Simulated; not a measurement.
Free-standing sheet of W$_{2}$NCl$_{2}$ (a trial structure of the M2XT2 fcc type):

```xyz
5
Lattice="2.9230 0.0000 0.0000 -1.4615 2.5314 0.0000 0.0000 0.0000 35.8569" Properties=species:S:1:pos:R:3 pbc="T T F"
W     0.0000    1.6876   18.4318
W     1.4615    0.8438   15.5682
N     0.0000    0.0000   17.0000
Cl    1.4615    0.8438   20.2980
Cl    0.0000    1.6876   13.7020
```

Theory: DFT PBE+D3(BJ), scalar-relativistic, plane waves, PAW. Settings: cutoff 420 eV, Γ-centred mesh 15×15×1 on the computed 5-atom cell, Gaussian smearing of 0.10 eV; no spin polarisation. The sheet is isolated along c (Coulomb cut-off).

Without a field its gap is none (metal or semimetal).

Problem. An external electric field is applied along +c with the atoms held. How do the gap, the energy and the largest force respond?

Solution.
```
field (V/Å) gap  ΔE (meV/cell) largest force (eV/Å)
      -0.20  none (metal or semimetal)           -6.9                 0.041
      +0.10  none (metal or semimetal)           -1.7                 0.021
      +0.20  none (metal or semimetal)           -6.9                 0.041
      +0.35  none (metal or semimetal)          -21.3                 0.070
```

Spin-orbit coupling is left out, which matters for the bands of heavy elements. Spin polarisation was left out, and a magnetic state may lie lower.

Time and hardware: 5 timed runs behind this (PBE+D3(BJ) single point; inputs of 5 atoms) took 43 s to 2 min of wall time each (median 44 s), on one thread (processor not recorded). The program was a development build.
